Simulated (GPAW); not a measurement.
MoP, 2 atoms in the cell. The structure is cubic, space group Fm-3m (No. 225). The conventional cell has a = 4.951 Å, b = 4.951 Å, c = 4.951 Å, α = 90.00°, β = 90.00°, γ = 90.00°. Mo (site symmetry m-3m) has 6 P at 2.48 Å as nearest neighbours. P (site symmetry m-3m) is surrounded by 6 Mo at 2.48 Å. The cell was built by a generator and needn't be a form met in nature.

| Property | Result |
| --- | --- |
| Program | GPAW 26.7.0 |
| Task | single point |
| Functional | PBE0 |
| Potentials or basis | GPAW PAW data sets (gpaw-data 1.2.1) |
| Cutoff | 450 eV |
| Basis | pw |
| k mesh | 3 × 3 × 3 |
| Occupations | fermi-dirac, width 0.05 eV |
| Spin | no spin polarisation |
| Maxiter | 60 |
| Ranks | 4 |
| exact-exchange share | 0.25 |

Potentials or basis: GPAW PAW data sets (gpaw-data 1.2.1), pw.

Command:

```sh
$ OMP_NUM_THREADS=1 mpirun -n 4 gpaw python run.py
```

Hardware: 4 MPI ranks on Arm Neoverse V2 (shared host).

Q: How long does it take, and how much memory?

A: Run time: 4.3 min on 4 MPI ranks on Arm Neoverse V2, on a shared host, peak memory 0.17 GiB a rank. Counts: scf iterations 43, plane waves 680, bands 16, k points 4.
